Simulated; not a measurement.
This HfZrSe4 structure is the end of a relaxation. The cell was found from a structure generator's guess, not taken from experiment.

Computed with DFT PBE, scalar-relativistic, plane waves, PAW. Cutoff 420 eV, Γ-centred mesh, Gaussian smearing, no spin polarisation.

```xyz
6
Lattice="3.7855 0.0000 0.0000 -1.8928 3.2784 0.0000 0.0000 0.0000 13.9292" Properties=species:S:1:pos:R:3 pbc="T T T"
Zr    0.0000    0.0000    0.0000
Hf    0.0000    0.0000    6.9646
Se    0.0000    2.1856   12.3404
Se    0.0000    2.1856    5.3944
Se    1.8928    1.0928    8.5348
Se    1.8928    1.0928    1.5887
```

Formation energies are uncorrected and refer to the elements' standard structures at the same level.

Task: What space group does it have?

Result: P-3m1 (No. 164), with Zr and Hf ordered on cadmium iodide sites. Conventional cell: a = 3.786 Å, c = 13.929 Å. Zr is surrounded by 6 Se at 2.70 Å; Hf is surrounded by 6 Se at 2.69 Å; Se on its first site is surrounded by 3 Zr at 2.70 Å; Se on its second site is surrounded by 3 Hf at 2.69 Å.

Task: How far does it lie from the elements in energy?

Result: −1.351 eV/atom. A negative formation energy is needed for stability but isn't enough: competing phases decide.

Task: Is it a metal?

Result: No, the gap on the 12×12×4 mesh is 0.43 eV.

The last run used a 12×12×4 mesh (in the run's order of axes) for its 6-atom cell and Gaussian smearing of 0.02 eV. No dispersion correction is applied, so the spacing and binding between layers, chains or molecules are poorly described. Spin–orbit coupling, which can matter for Hf, is left out. Kohn–Sham gaps at this level usually fall short of measured ones. The reference form of Se is held partly by dispersion forces, which this level lacks. A later test with randomly moved atoms ended 1 meV/atom lower on a coarse mesh, in Pc at a loose tolerance, which is no clear verdict on its stability.

Wall-clock times with 6 atoms in the input, where recorded: PBE single point, 1.3 s; PBE cell relaxation, 12 s. They ran on 4 threads of Intel Xeon 6975P-C (Granite Rapids). Launch command: `dft run input.yaml --threads 4 --pin off --max-ram 8192MiB --backend cpu --events-out ev --progress --plain --runs-dir out`. This isn't a like-for-like benchmark. The hosts were shared with other jobs. The program was a development build.
